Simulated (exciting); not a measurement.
NbW: band structure with LDA-VWN

Crystal: NbW.

```
Nb W
1.0
     2.76127    0.00000    0.00000
     1.30123    2.46620    0.00000
     0.10818    0.01778    3.98328
Nb W
1 1
Cartesian
  1.3542 0.8221 0.0000
  2.7624 1.6530 1.9916
```

The cell was built by a generator and needn't be a form met in nature.

The cell isn't the ideal one: cell strained at random at fixed volume.

```
Program                                  : exciting sodium
Task                                     : band structure
Functional                               : LDA-VWN
Potentials or basis                      : all-electron LAPW+lo, shipped species files, valence relativity iora*
rgkmax                                   : 8
k mesh                                   : 8 × 8 × 5
Occupations                              : gaussian, width 0.0272 eV
Spin                                     : no spin polarisation
outputlevel                              : low
gmaxvr (cutoff of density and potential) : 14 1/bohr
lmaxapw (and lmaxmat)                    : 10
lmaxvr                                   : 8
nempty                                   : 18
Valence relativity                       : iora*
epsengy                                  : 1e-05 Ha
epspot                                   : 1e-05 Ha
maxscl                                   : 60
Muffin-tin radii                         : Nb 2.3, W 2.3 bohr
```

```
Band gap on the k mesh : none (metal or under the smearing width)
```

Levels at the corners of the path, in eV from the Fermi level:
| point | band 16 | band 17 | band 18 | band 19 | band 20 | band 21 | band 22 | band 23 | band 24 | band 25 |
| --- | --- | --- | --- | --- | --- | --- | --- | --- | --- | --- |
| X | -6.14 | -4.53 | -4.43 | -1.76 | -0.62 | 1.46 | 1.78 | 4.88 | 6.30 | 8.13 |
| Γ | -8.50 | -5.97 | -1.60 | -0.52 | 0.17 | 0.31 | 0.48 | 1.20 | 1.39 | 4.40 |
| Y | -6.52 | -4.59 | -2.17 | -1.77 | -1.26 | -0.94 | -0.39 | 0.22 | 4.61 | 4.96 |
| L | -6.06 | -5.25 | -3.15 | -2.68 | 1.29 | 1.81 | 2.34 | 3.29 | 5.41 | 6.05 |
| Γ | -8.50 | -5.97 | -1.60 | -0.52 | 0.17 | 0.31 | 0.48 | 1.20 | 1.39 | 4.40 |
| Z | -6.16 | -4.56 | -4.46 | -1.94 | -0.49 | 1.42 | 2.01 | 4.89 | 6.31 | 8.13 |
| N | -6.24 | -4.69 | -4.52 | -2.45 | -0.14 | 1.51 | 2.46 | 5.21 | 6.60 | 8.09 |
| Γ | -8.50 | -5.97 | -1.60 | -0.52 | 0.17 | 0.31 | 0.48 | 1.20 | 1.39 | 4.40 |
| M | -6.04 | -5.27 | -3.14 | -2.64 | 1.16 | 1.69 | 2.38 | 3.38 | 5.36 | 6.03 |
| R | -6.02 | -5.33 | -3.08 | -2.59 | 0.78 | 1.30 | 2.57 | 3.60 | 5.67 | 6.35 |
| Γ | -8.50 | -5.97 | -1.60 | -0.52 | 0.17 | 0.31 | 0.48 | 1.20 | 1.39 | 4.40 |

Wall time 4.2 min on 1 thread of Arm Neoverse V1, on a shared host, peak memory 0.14 GiB.

Caveat: spin-orbit coupling is left out, which moves the levels of the heavy elements.
